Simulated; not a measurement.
Theory: DFT PBE, scalar-relativistic, plane waves, PAW. All cells share a 420 eV cutoff and Γ-centred k meshes spaced at most about 0.3 Å⁻¹ (about 0.25 or finer for metals, 2π included). No spin polarisation.

All energies are static (0 K, no zero-point motion).

Compare these two cells of Si6Sn, each relaxed at this level.

A.

```
CELL_PARAMETERS angstrom
1.92779 -5.50736 0.00000
1.92779 5.50736 0.00000
0.00000 0.00000 12.78607
ATOMIC_POSITIONS crystal
Si 0.42988 0.57012 0.65771
Si 0.42988 0.57012 0.84229
Si 0.97005 0.02995 0.40900
Si 0.02995 0.97005 0.59100
Si 0.75794 0.24206 0.44320
Si 0.24206 0.75794 0.55680
Si 0.57012 0.42988 0.15771
Si 0.57012 0.42988 0.34229
Si 0.02995 0.97005 0.90900
Si 0.97005 0.02995 0.09100
Si 0.75794 0.24206 0.05680
Si 0.24206 0.75794 0.94320
Sn 0.29288 0.70712 0.25000
Sn 0.70712 0.29288 0.75000
```

B.

```
CELL_PARAMETERS angstrom
-3.34743 3.34743 3.34743
3.34743 -3.34743 3.34743
3.34743 3.34743 -3.34743
ATOMIC_POSITIONS crystal
Si 0.50000 0.25000 0.75000
Si 0.75000 0.25000 0.50000
Si 0.25000 0.75000 0.50000
Si 0.25000 0.50000 0.75000
Si 0.50000 0.75000 0.25000
Si 0.75000 0.50000 0.25000
Sn 0.00000 0.00000 0.00000
```

Question: Which would you expect to be lower, and how large is the difference?

Answer: A is lower, by 111 meV/atom. A has space group Cmcm (No. 63), 19.4 Å³/atom and no gap on its mesh; B has space group Im-3m (No. 229), 21.4 Å³/atom and no gap. Counting Si atoms around Sn (those within 1.25 times the shortest such distance or 1.15 times the sum of covalent radii, 1.27 where that leaves under three; the shortest distance is added where it exceeds 1.18 times the sum of covalent radii), A has Sn 14 from 3.2 Å and B has Sn 24 from 3.7 Å. The denser one is the lower, and pressure would at first widen the difference. Even the lower one lies +0.21 eV/atom against the reference forms of the elements (uncorrected), so neither is stable at this level. In A, around Si on its first site lie 4 Si at 2.36–2.44 Å and 3 Sn at 3.27–3.34 Å; around Si on its second site lie 4 Si at 2.38–2.42 Å and 2 Sn at 3.41 Å; around Sn lie 14 Si at 3.16–3.41 Å; 1 more site not described. In B, Si is surrounded by 4 Si at 2.37 Å, 2 Si at 3.35 Å and 4 Sn at 3.74 Å; Sn is surrounded by 24 Si at 3.74 Å (long against covalent radii, as for large ions). Both come from invented guesses.

Cells relaxed within their symmetry can be saddle points.
